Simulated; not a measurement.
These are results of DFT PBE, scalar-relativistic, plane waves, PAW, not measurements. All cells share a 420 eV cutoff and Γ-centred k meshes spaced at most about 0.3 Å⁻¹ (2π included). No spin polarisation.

All energies are static (0 K, no zero-point motion).

Two relaxed structures of Be3Te2Se:

A. Space group Cmc2_1 (No. 36), orthorhombic, a = 11.640 Å, b = 6.711 Å, c = 6.395 Å. Be on a site of symmetry 1 is surrounded by 1 Se at 2.25 Å and 3 Te at 2.45 Å; Be on a site of symmetry m is surrounded by 2 Se at 2.26–2.29 Å and 2 Te at 2.45 Å; around Te lie 4 Be at 2.45 Å; Se is surrounded by 4 Be at 2.25–2.29 Å.

B. Space group P3m1 (No. 156), trigonal, a = 3.899 Å, c = 9.536 Å. Be on its first site has 4 Te at 2.41–2.44 Å; Be on its second site has 1 Se at 2.24 Å and 3 Te at 2.41 Å; around Be on its third site lie 3 Se at 2.35 Å and 1 Te at 2.45 Å; Te on its first site is surrounded by 4 Be at 2.41–2.44 Å; around Se lie 4 Be at 2.24–2.35 Å; 1 more site not described.

Problem. Which would you expect to be lower, and how large is the difference?

Solution. A is lower, by 13 meV/atom. A has Te and Se ordered on wurtzite sites, space group Cmc2_1 (No. 36), 20.8 Å³/atom and a gap of 2.50 eV on its mesh; B has Te and Se ordered on zinc blende sites, space group P3m1 (No. 156), 20.9 Å³/atom and a gap of 1.88 eV. Both come from invented guesses.

Spin–orbit coupling, which can matter for Te, is left out. Kohn–Sham gaps at this level usually fall short of measured ones. The missing spin–orbit coupling can work the other way here. Cells relaxed within their symmetry can be saddle points.
